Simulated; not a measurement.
The calculation used DFT PBE, scalar-relativistic, plane waves, PAW. All cells share a 420 eV cutoff and Γ-centred k meshes spaced at most about 0.3 Å⁻¹ (about 0.25 or finer for metals, 2π included). No spin polarisation.

All energies are static (0 K, no zero-point motion).

Compare these two cells of CdHg3O4, each relaxed at this level.

A.

```
CELL_PARAMETERS angstrom
3.43519 0.00000 0.00000
0.00000 3.43519 0.00000
0.00000 0.00000 9.89252
ATOMIC_POSITIONS crystal
Cd 0.50000 0.50000 0.50000
Hg 0.00000 0.00000 0.74681
Hg 0.00000 0.00000 0.25319
Hg 0.50000 0.50000 0.00000
O 0.00000 0.00000 0.50000
O 0.50000 0.50000 0.25818
O 0.00000 0.00000 0.00000
O 0.50000 0.50000 0.74182
```

B.

```
CELL_PARAMETERS angstrom
3.37774 -5.13361 0.00000
3.37774 5.13361 0.00000
0.00000 0.00000 3.40173
ATOMIC_POSITIONS crystal
Cd 0.00000 0.00000 0.50000
Hg 0.00000 0.50000 0.00000
Hg 0.50000 0.50000 0.50000
Hg 0.50000 0.00000 0.00000
O 0.74343 0.74343 0.00000
O 0.77587 0.22414 0.50000
O 0.22414 0.77587 0.50000
O 0.25657 0.25657 0.00000
```

Question: Which arrangement of the elements on these sites is preferred, and by what margin?

Answer: They are level within the accuracy (5 meV/atom apart, with B the lower in these runs). The two share one framework of sites and differ in which element sits where. A has Cd and Hg ordered on rock salt sites, space group P4/mmm (No. 123), 14.6 Å³/atom and no gap on its mesh; B has Cd and Hg ordered on rock salt sites, space group Cmmm (No. 65), 14.7 Å³/atom and no gap. Counting O atoms around Cd and Hg (those within 1.25 times the shortest such distance or 1.15 times the sum of covalent radii, 1.27 where that leaves under three; a plus sign parts nearer from farther groups; the shortest distance is added where it exceeds 1.18 times the sum of covalent radii; a slash parts the counts of unlike sites), A has Cd 6, Hg 6 from 2.4 Å and B has Cd 6, Hg 4+2 from 2.4 Å/6 from 2.4 Å. In A, Cd has 6 O at 2.39–2.43 Å; Hg on a site of symmetry 4mm has 6 O at 2.43–2.50 Å; around O on a site of symmetry 4/mmm lie 4 Cd at 2.43 Å and 2 Hg at 2.44 Å; 3 more sites not described. In B, Cd is surrounded by 6 O at 2.30–2.43 Å; Hg on a site of symmetry 2/m is surrounded by 4 O at 2.41 Å and 2 O at 2.57 Å; O on a site of symmetry 2mm has 2 Hg at 2.37 Å, 2 Cd at 2.43 Å and 2 Hg at 2.57 Å; 2 more sites not described. Both come from invented guesses. Shaken at random and relaxed again, A came back.

The k mesh leaves some 4 meV/atom of noise in the energy of each metallic cell. These runs have no spin–orbit coupling, which can matter for Hg. Cells without such a test can be saddle points.
